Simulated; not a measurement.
Level of theory: DFT PBE, scalar-relativistic, plane waves, PAW. Plane waves to 420 eV, a 10×10×2 mesh through Γ for the 16-atom cell and 0.10 eV Gaussian smearing; collinear spin.

Formation energies are uncorrected and count from the elements' standard states at the same level.

Q: Suggest a trial structure for a tetragonal metal that holds O and 2 more elements, with a formation energy near −1.83 eV/atom, a density near 3.59 g/cm³ and a net moment near 0.3 μB per atom, in a cell of 16 atoms.

A: Mg4FeO3, space group P4/nmm (No. 129). Mg on its first site is surrounded by 6 O at 2.10–2.15 Å; around Mg on its second site lie 6 O at 2.10–2.14 Å; around Fe lie 1 O at 2.12 Å and 8 Mg at 2.77–2.94 Å; O on its first site is surrounded by 6 Mg at 2.10–2.19 Å; 4 more sites not described.

```cif
data_structure
_symmetry_space_group_name_H-M 'P4/nmm:1'
_symmetry_Int_Tables_number 129
_cell_length_a 2.9682
_cell_length_b 2.9682
_cell_length_c 21.0884
_cell_angle_alpha 90.000
_cell_angle_beta 90.000
_cell_angle_gamma 90.000
_cell_volume 185.80
loop_
_atom_site_label
_atom_site_type_symbol
_atom_site_symmetry_multiplicity
_atom_site_Wyckoff_symbol
_atom_site_fract_x
_atom_site_fract_y
_atom_site_fract_z
_atom_site_occupancy
Mg1 Mg 2 c 0.00000 0.50000 0.94904 1
Mg2 Mg 2 c 0.50000 0.00000 0.84750 1
Mg3 Mg 2 c 0.00000 0.50000 0.74340 1
Mg4 Mg 2 c 0.00000 0.50000 0.56022 1
Fe1 Fe 2 c 0.50000 0.00000 0.64601 1
O1 O 2 c 0.00000 0.50000 0.84705 1
O2 O 2 c 0.50000 0.00000 0.94913 1
O3 O 2 c 0.50000 0.00000 0.74653 1
```

* Volume per atom: 11.61 Å³
* Density: 3.59 g/cm³
* Energy over the elements: −1.83 eV/atom
* Gap on the 10×10×2 mesh of the 16-atom cell: 0 eV (a metal)
* Net moment per atom: 0.34 μB
* Moment by site: Fe 2.6 (×2) μB

The cell was found from a proposed guess, not taken from experiment. Other answers may fit too; this one was computed.

No Hubbard U is applied to the 3d shell of Fe. Another magnetic order may lie lower. A structure relaxed within its symmetry needn't be a true minimum. Site moments count only spheres around the atoms; the net moment includes the space between them.

Timing: of two of the runs behind this (PBE cell relaxation; inputs of 16 atoms), the shorter took 4.4 min of wall time and the longer 12 min, on one thread of Intel Xeon Platinum 8259CL (Skylake/Cascade Lake). Launch command: `dft run input.yaml --threads 1 --pin off --max-ram 2560MiB --backend cpu --events-out ev --progress --plain --runs-dir out`. The hosts were shared, and the program was a development build.
